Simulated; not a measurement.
Theory: DFT PBE, scalar-relativistic, plane waves, PAW. All cells share a 420 eV cutoff and Γ-centred k meshes spaced at most about 0.3 Å⁻¹ (about 0.25 or finer for metals, 2π included). Spin is collinear in cells that carry moments; the others ran without spin or lost their moments.

These are static total energies at zero pressure.

Two relaxed structures of Ti₅N₂O₃:

A. (no moments)

```
Ti N O
1.0
     4.71618   -2.06026    0.00000
     4.71618    2.06026    0.00000
    -1.96466    0.00000    5.64116
Ti N O
5 2 3
Direct
  0.65394 0.65394 0.81061
  0.34606 0.34606 0.18939
  0.67292 0.67292 0.34462
  0.32708 0.32708 0.65538
  0.00000 0.00000 0.00000
  0.82868 0.82868 0.67491
  0.17132 0.17132 0.32509
  0.50000 0.50000 0.50000
  0.82682 0.82682 0.15294
  0.17318 0.17318 0.84706
```

B. (parallel moments up to 0.2 μB)

```
Ti N O
1.0
     2.86316    0.00000    0.00000
    -1.43158    2.47957    0.00000
     0.00000    0.00000   13.84024
Ti N O
5 2 3
Direct
  0.66667 0.33333 0.50000
  0.66667 0.33333 0.89682
  0.66667 0.33333 0.10318
  0.66667 0.33333 0.29511
  0.66667 0.33333 0.70489
  0.00000 0.00000 0.19926
  0.00000 0.00000 0.80074
  0.00000 0.00000 0.00000
  0.00000 0.00000 0.40005
  0.00000 0.00000 0.59995
```

**Question.** Which would you expect to be lower, and how large is the difference?

**Answer.** A is lower, by 74 meV/atom. A has space group C2/m (No. 12), 11.0 Å³/atom and no gap on its mesh; B has N and O ordered on tungsten carbide sites, space group P-6m2 (No. 187), 9.8 Å³/atom and no gap. Counting N or O atoms around Ti (for each partner element, those within 1.25 times its shortest distance or 1.15 times the sum of covalent radii, where it is the nearest in units of that sum or under 1.3; a slash parts the counts of unlike sites), A has Ti 4/5 and B has Ti 6. Their magnetic states differ too. The lower one is the more open, so pressure narrows the difference. In A, around Ti on a site of symmetry m lie 1 O at 1.94 Å, 1 N at 2.06 Å, 3 O at 2.07–2.16 Å and 7 Ti at 2.85–3.08 Å; N has 5 Ti at 2.04–2.08 Å; O on a site of symmetry 2/m is surrounded by 2 Ti at 1.94 Å and 2 Ti at 2.13 Å; 3 more sites not described. In B, Ti on a site of symmetry -6m2 is surrounded by 6 O at 2.16 Å and 8 Ti at 2.84–2.86 Å; around N lie 6 Ti at 2.12 Å; O on a site of symmetry -6m2 has 6 Ti at 2.18 Å; 3 more sites not described. Both come from invented guesses. Shaken at random and relaxed again, A came back. Checks on A: no imaginary mode at Γ (other wave vectors untested).

Another magnetic order may lie lower. Cells without such a test can be saddle points.
